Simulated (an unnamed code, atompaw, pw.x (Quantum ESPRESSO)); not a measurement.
**W: does the PAW (atompaw) potential hold in the solid?**

atompaw 4.2.0.5 input, output lines left out:

```
W 74
GGA-PBESOL scalarrelativistic loggrid 2001 logderivrange -5 5 251
6 6 5 4 0 0
6 1 0
5 2 4
0 0 0
c
c
c
c
c
v
c
c
c
v
v
c
c
v
c
2
3.00 2.38 2.25 1.80
y
3.6
n
n
y
0.3
n
custom polynom2 7 10 vanderbiltortho sinc
bessel
3.00
3.00
1.75
2.20
1.60
3.00
```

Crystal test: bcc W in pw.x 7.5, no spin, 15³ k-points, Fermi–Dirac smearing 0.01 Ry, cutoffs 170/900 Ry. The lattice is a test structure that the element need not adopt, and mesh and smearing are coarse.

pw.x input:

```
&control
  calculation='scf', prefix='x', pseudo_dir='./', outdir='./tmp', tstress=.true., disk_io='low'
/
&system
  ibrav=0, nat=1, ntyp=1, ecutwfc=170, ecutrho=900, nbnd=14,
  occupations='smearing', smearing='fd', degauss=0.01
/
&electrons
  conv_thr=1e-09, mixing_beta=0.4, electron_maxstep=70
/
ATOMIC_SPECIES
W 1.0 W.UPF
CELL_PARAMETERS angstrom
  -1.57698163 1.57698163 1.57698163
  1.57698163 -1.57698163 1.57698163
  1.57698163 1.57698163 -1.57698163
ATOMIC_POSITIONS crystal
W 0.0000 0.0000 0.0000
K_POINTS automatic
15 15 15 0 0 0
```

```bash
pw.x < W.scf.in > W.scf.out
```

Q: How does the run end?

A: Failed (c_bands: too many bands are not converged). The largest radius (3.00 bohr) exceeds half the bond length (2.58 bohr), so the spheres overlap, which is one possible source of error among others. The log shows:

```
Message from routine setup:
     using ibrav=0 with symmetry is DISCOURAGED, use correct ibrav instead
     lattice parameter (alat)  =       5.1616  a.u.
     unit-cell volume          =     105.8611 (a.u.)^3
     number of electrons       =        12.00
     number of Kohn-Sham states=           14
     kinetic-energy cutoff     =     170.0000  Ry
     charge density cutoff     =     900.0000  Ry
     scf convergence threshold =      1.0E-09
     Exchange-correlation= SLA PW PSX PSC
     number of k points=   120  Fermi-Dirac smearing, width (Ry)=  0.0100
     iteration #  1     ecut=   170.00 Ry     beta= 0.40
     c_bands:  1 eigenvalues not converged
     negative rho (up, down):  2.610E-04 0.000E+00
     total energy              =    -710.98399985 Ry
     estimated scf accuracy    <       0.38495458 Ry
     iteration #  2     ecut=   170.00 Ry     beta= 0.40
     negative rho (up, down):  5.587E-03 0.000E+00
     total energy              =    -710.98101965 Ry
     estimated scf accuracy    <       0.08703189 Ry
     iteration #  3     ecut=   170.00 Ry     beta= 0.40
     negative rho (up, down):  7.496E-03 0.000E+00
     total energy              =    -711.00017634 Ry
     estimated scf accuracy    <       0.00029820 Ry
     iteration #  4     ecut=   170.00 Ry     beta= 0.40
     Error in routine c_bands (1):
     too many bands are not converged
```
